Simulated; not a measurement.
Calculated ²⁰⁹Bi nuclear quadrupole resonance for BiSe under strain

Cell: a structure deposited in the COD, relaxed with PBE at fixed cell and then changed (z compressed by 1 %, ions relaxed).

```cif
data_structure
_symmetry_space_group_name_H-M 'P 1'
_symmetry_Int_Tables_number 1
_cell_length_a 4.2144
_cell_length_b 4.2144
_cell_length_c 4.2356
_cell_angle_alpha 59.834
_cell_angle_beta 59.834
_cell_angle_gamma 60.332
_cell_volume 53.19
loop_
_atom_site_label
_atom_site_type_symbol
_atom_site_fract_x
_atom_site_fract_y
_atom_site_fract_z
_atom_site_occupancy
Bi1 Bi 0.00000 0.00000 0.00000 1
Se2 Se 0.50000 0.50000 0.50000 1
```

Atoms are numbered from 1 in the order listed; like atoms form one site, named after its first atom.

Computed with an electronic-structure code: DFT, PBE, plane waves and PAW, scalar-relativistic, 420 eV cutoff, Γ-centred 13×13×13 k-points, Fermi–Dirac smearing 0.05 eV.

²⁰⁹Bi: I = 9/2, Q = -516.0 mb (year-2017 value). Static lattice, zero field.

Problem. At which frequencies do the ²⁰⁹Bi NQR lines lie?

Solution. For I = 9/2 and η = 0 the lines are |C_Q|/24 times 1, 2, 3 and 4; η shifts the lowest up most.

```json
{"site": "Bi", "atoms": "1", "V_zz (10²¹ V/m²)": "3.92", "C_Q (MHz)": "-48.9", "η": "0.00", "line frequencies (MHz)": "2.04, 4.08, 6.12, 8.16"}
```

An axis of threefold or higher order runs through Bi, so V_zz lies along it and η is zero.

With no gap above 0.1 eV, as in a metal, the gradients can converge slowly in k. Spin–orbit coupling is left out, which by the program's warning shifts gradients at and beside heavy atoms such as Bi by some per cent, and by up to a factor of two. Newer work puts Q(²⁰⁹Bi) near −420 mb, which would lower these couplings by about a fifth. At this changed cell the PBE pressure is 7 GPa.

The relaxation (1 step) took 9.5 s of wall time (9.5 s of CPU time) and 0.61 GiB at its peak, on 1 thread of Intel Xeon 6975P-C (Granite Rapids) (x86_64; 16 cores open to the job, memory cap 3.0 GiB, no GPU), a shared host with a load of 0.6 a core.
